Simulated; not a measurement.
## LaSb: relaxation

The input file (plane waves):

```yaml
crystal:
  lattice:
    - [0.0, 3.060665, 3.060665]
    - [3.060665, 0.0, 3.060665]
    - [3.060665, 3.060665, 0.0]
  atoms:
    - { symbol: La, position: [0.0, 0.0, 0.0] }
    - { symbol: Sb, position: [0.5, 0.5, 0.5] }
  symmetry: { tolerance: 0.0003 }
kpoints:
  mp_grid: { grid: [9, 9, 9], shift: [0, 0, 0] }
magnetization:
  noncollinear: true
  spin_orbit: true
scf:
  occupations: { method: fermi_dirac, width: 0.0608 }
  lower_state_search: "off"
hamiltonian:
  pseudopotentials: { kind: paw_fr }
  xc: pbe
basis:
  ecutwfc: 420
  fft_grid_basis: typed
relax:
  max_steps: 60
  cell: { p_target: 0.0 }
  f_tol: 0.03
output:
  forces: true
  stress: true
  eigenvalues: true
  bader: true
  populations: true
  elf: true
  write_potential: true
  volumetric_format: npy
  dos:
    e_range: [-12, 8]
    de: 0.05
    projected: { site_lists: { La: [La], Sb: [Sb] } }
    method: { smearing: { sigma: 0.1, scheme: gaussian } }
checkpoint:
  read: saved_state
```

Run with:

```bash
dft run input.yaml --threads 2 --pin off --max-ram 2560MiB --backend cpu --events-out ev --progress --plain --runs-dir out
```

Origin of the cell: a known structure type with other elements, at an estimated volume, so it need not be a known compound.

The saved state is a converged single point of the same cell.

Steps («new basis» is an SCF on plane waves selected anew at the same cell):

```json
{"step": "1", "ΔF (meV/atom)": "0.0", "max force component (eV/Å)": "0.000", "P (GPa)": "15.71", "volume (Å³)": "57.34", "SCF iterations": "5", "step was": "accepted"}
{"step": "2", "ΔF (meV/atom)": "-243.8", "max force component (eV/Å)": "0.000", "P (GPa)": "3.40", "volume (Å³)": "66.14", "SCF iterations": "7", "step was": "accepted"}
{"step": "3", "ΔF (meV/atom)": "-262.2", "max force component (eV/Å)": "0.000", "P (GPa)": "0.76", "volume (Å³)": "69.07", "SCF iterations": "6", "step was": "accepted"}
{"step": "4", "ΔF (meV/atom)": "-263.3", "max force component (eV/Å)": "0.000", "P (GPa)": "0.06", "volume (Å³)": "69.97", "SCF iterations": "5", "step was": "accepted"}
{"step": "5", "ΔF (meV/atom)": "-263.3", "max force component (eV/Å)": "0.000", "P (GPa)": "0.00", "volume (Å³)": "70.04", "SCF iterations": "4", "step was": "accepted"}
{"step": "6", "ΔF (meV/atom)": "-264.5", "max force component (eV/Å)": "0.000", "P (GPa)": "0.07", "volume (Å³)": "70.04", "SCF iterations": "6", "step was": "new basis"}
{"step": "7", "ΔF (meV/atom)": "-264.6", "max force component (eV/Å)": "0.000", "P (GPa)": "0.00", "volume (Å³)": "70.13", "SCF iterations": "4", "step was": "accepted"}
{"step": "8", "ΔF (meV/atom)": "-264.6", "max force component (eV/Å)": "0.000", "P (GPa)": "0.00", "volume (Å³)": "70.13", "SCF iterations": "6", "step was": "new basis"}
```

Before:

Space group Fm-3m (No. 225); the run's cell has a = 4.328 Å, b = 4.328 Å, c = 4.328 Å, α = 60.00°, β = 60.00°, γ = 60.00°. Shortest distances: La–Sb 3.06 Å.

The relaxed structure.

Space group Fm-3m (No. 225); the run's cell has a = 4.629 Å, b = 4.629 Å, c = 4.629 Å, α = 60.00°, β = 60.00°, γ = 60.00°. Shortest distances: La–Sb 3.27 Å.

```xyz
2
Lattice="0.0000 3.2730 3.2730 3.2730 0.0000 3.2730 3.2730 3.2730 0.0000" Properties=species:S:1:pos:R:3 pbc="T T T"
La    0.0000    0.0000    0.0000
Sb    3.2730    3.2730    3.2730
```

```
Free energy lowered by                                                                 : 264.6 meV/atom
Volume change                                                                          : 22.30 %
Final pressure                                                                         : 0.00 GPa
Relaxation steps listed                                                                : 8
Formation energy (elements under the same functional, gases as molecules, uncorrected) : -1.282 eV/atom
```

Caveats: the relaxation held the start's symmetry, so the end may be a saddle point.

Time: 90 s on 2 threads of INTEL(R) XEON(R) PLATINUM 8581C CPU @ 2.10GHz (Emerald Rapids), with other jobs on the host, peak memory 0.71 GiB, from a saved density.
